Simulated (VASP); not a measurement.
Here is a VASP 6.6.1 calculation.

Contents of INCAR:

```
PREC = Accurate ; ENCUT = 520
EDIFF = 1E-6 ; ISMEAR = 1
SIGMA = 0.1 ; LREAL = F
LASPH = T ; NELM = 120
ALGO = Normal ; ISIF = 2
LWAVE = F ; LCHARG = F
LDIPOL = T ; IDIPOL = 3
DIPOL = 0.5 0.5 0.500 ; GGA = PS
IBRION = 2 ; NSW = 90
EDIFFG = -0.02 ; KPAR = 2
```

File KPOINTS:

```
Automatic mesh
0
Gamma
  11 11 1
```

The input POSCAR:

```
TaN
1.0
    2.9754204700      0.0000000000      0.0000000000
    0.0000000000      2.9754204700      0.0000000000
    0.0000000000      0.0000000000     27.4997168400
Ta N
4 4
Direct
    0.0000000000      0.0000000000      0.3747642200
    0.5000000000      0.5000000000      0.4582535300
    1.0000000000      0.0000000000      0.5417464700
    0.5000000000      0.5000000000      0.6252357800
    0.5000000000      0.5000000000      0.3747642200
    0.0000000000      0.0000000000      0.4582535300
    0.5000000000      0.5000000000      0.5417464700
    0.0000000000      0.0000000000      0.6252357800
```

Potentials or basis: VASP PAW PBE potentials, release 64 (Ta_pv, N).

Launch:

```bash
$ cat potpaw_PBE.64/Ta_pv/POTCAR potpaw_PBE.64/N/POTCAR > POTCAR
$ mpirun -np 2 vasp_std > vasp.out
```

Task: What does it give for the band gap on the k mesh?

Result: None (metal or under the smearing width).

Task: What does it give for the energy gained by relaxing?

Result: 147.5 meV/atom.

Final structure:
```xyz
8
Lattice="2.9754 0.0000 0.0000 0.0000 2.9754 0.0000 0.0000 0.0000 27.4997" Properties=species:S:1:pos:R:3 pbc="T T T"
Ta    0.0000    2.9754   10.4221
Ta    1.4877    1.4877   12.4619
Ta    0.0000    0.0000   15.0378
Ta    1.4877    1.4877   17.0776
N     1.4877    1.4877   10.0123
N     0.0000    0.0000   12.7555
N     1.4877    1.4877   14.7443
N     0.0000    0.0000   17.4875
```

 Spin-orbit coupling is left out, which matters for the levels of Ta.

The PBEsol relaxation behind this (8 atoms in its input) took 28 min (wall time) on 2 MPI ranks of Intel Xeon Platinum 8488C (Sapphire Rapids). The host was shared with other jobs, which can slow a run.
